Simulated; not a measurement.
Rocksalt CsBr (r2SCAN geometry), in the program:

```
Cs Br
1.0
     0.00000    3.65696    3.65696
     3.65696    0.00000    3.65696
     3.65696    3.65696    0.00000
Cs Br
1 1
Direct
  0.00000 0.00000 0.00000
  0.50000 0.50000 0.50000
```

G0W0@PBE with 536 empty bands, a screening cutoff of 180 eV and a 4×4×4 mesh (PAW, contour deformation) gives 6.787 eV over the mesh points, from a PBE gap of 4.349 eV; it sums over 544 bands with 537 plane waves in the screening and a wave cutoff of 420 eV. G0W0 here is at a finite number of bands, screening cutoff and k mesh, not at the basis limit. (Calculated; spin-unpolarised; the phase may be known or hypothetical.)

Task: Estimate the gap with empty bands 222, screening cutoff 100 eV.

Result: 6.624 eV (-0.163 eV), from a Kohn-Sham gap of 4.349 eV.

Task: Another run gave a Kohn-Sham gap of 4.349 eV and a G0W0 gap of 6.840 eV, summing over 1048 bands with 941 plane waves in the screening and a wave cutoff of 420 eV. What was changed?

Result: Empty bands 1040, screening cutoff 260 eV. The counts of bands and plane waves show it.

Task: Another run gave a Kohn-Sham gap of 4.347 eV and a G0W0 gap of 6.729 eV, summing over 544 bands with 537 plane waves in the screening and a wave cutoff of 680 eV. What was changed?

Result: Potentials of the kind norm-conserving. The wave cutoff gives it away.

Task: Estimate the gap with starting point HSE06.

Result: 7.313 eV (+0.526 eV), from a Kohn-Sham gap of 5.467 eV.

The runs are scalar-relativistic, without spin-orbit coupling.

Time and hardware: 5 timed runs behind this (inputs of 2 atoms) took 4.1 to 32 s of wall time each (median 18 s), on one NVIDIA H100 GPU, with 2 threads of AMD EPYC 7R13 (Zen 3). The hosts were shared, and the program was a development build.
